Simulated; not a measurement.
# LiSi under compression: one row to predict

The cell was found from a structure generator's guess, not taken from experiment.

All numbers below come from DFT PBE, scalar-relativistic, plane waves, PAW. Cutoff 420 eV, Γ-centred 12×12×12 mesh (4-atom cell), Gaussian smearing of 0.10 eV, no spin polarisation.

```yaml
crystal:
  lattice:
    - [2.00302, -4.65511, 0.00000]
    - [2.00302, 4.65511, 0.00000]
    - [0.00000, 0.00000, 3.70269]
  atoms:
    - { symbol: Li, position: [0.13868, 0.86132, 0.75000] }
    - { symbol: Li, position: [0.86132, 0.13868, 0.25000] }
    - { symbol: Si, position: [0.57596, 0.42404, 0.25000] }
    - { symbol: Si, position: [0.42404, 0.57596, 0.75000] }
```

The cell was set to several volumes, with shape and atoms relaxed at each where symmetry leaves them free. Pressure is positive in compression, and energies count from the lowest row. No row has a gap on its mesh.

```
row  V (Å³/atom)  P (GPa)  ΔE (meV/atom)
  1       15.191     5.49           31.9
  2       15.709        ?              ?
  3       16.227     2.34            7.1
  4       16.745     1.08            1.7
  5       17.262     0.00            0.0
  6       17.780    -0.95            1.6
  7       18.298    -1.77            6.1
  8       18.989    -2.70           15.8
```

Question: Find B = −V·ΔP/ΔV from rows 4 and 6 and from rows 1 and 3, and from the two its slope B′ and its value B0 at zero pressure.

Answer: Rows 4 and 6 give −(16.745 + 17.780)/2 × (-0.95 − (1.08))/(17.780 − 16.745) = 33.9 GPa at a mean pressure of 0.07 GPa. Rows 1 and 3 give −(15.191 + 16.227)/2 × (2.34 − (5.49))/(16.227 − 15.191) = 47.8 GPa at a mean pressure of 3.92 GPa. So B′ = (47.8 − 33.9)/(3.92 − (0.07)) = 3.61 and B0 = 33.9 − 3.61 × (0.07) = 33.6 GPa. A third-order Birch–Murnaghan fit to all the energies gives B0 = 33.9 GPa and B′ = 3.8.

Question: Estimate the pressure and energy of row 2.

Answer: From row 5, V0 = 17.262 × (1 + (0.00)/33.6) = 17.262 Å³/atom. Murnaghan's form P = (B0/B′)·[(V0/V)^B′ − 1] gives (33.6/3.61) × [(17.262/15.709)^3.61 − 1] = 3.77 GPa; the computed pressure is 3.81 GPa, so the estimate is off by -0.04 GPa. The work of compression from row 3, with the mean of the two pressures, gives ΔE = 7.1 + (3.77 + 2.34)/2 × (16.227 − 15.709)/160.2 × 1000 = 17.0 meV/atom (1 eV/Å³ = 160.2 GPa); the computed value is 17.0 meV/atom.

All volumes keep the k mesh of the relaxed cell. Symmetry constrained the relaxation, so the result can be a saddle point.

Wall-clock times with 4 atoms in the input, where recorded: PBE fixed-volume relaxation (7 runs), 56 to 85 s each; PBE cell relaxation, 69 s. They ran on one thread of Arm Neoverse V2. Launch command: `dft run input.yaml --threads 1 --pin off --max-ram 2560MiB --backend cpu --events-out ev --progress --plain --runs-dir out`. Each time covers all that its run computed. The hosts were shared, and the program was a development build.
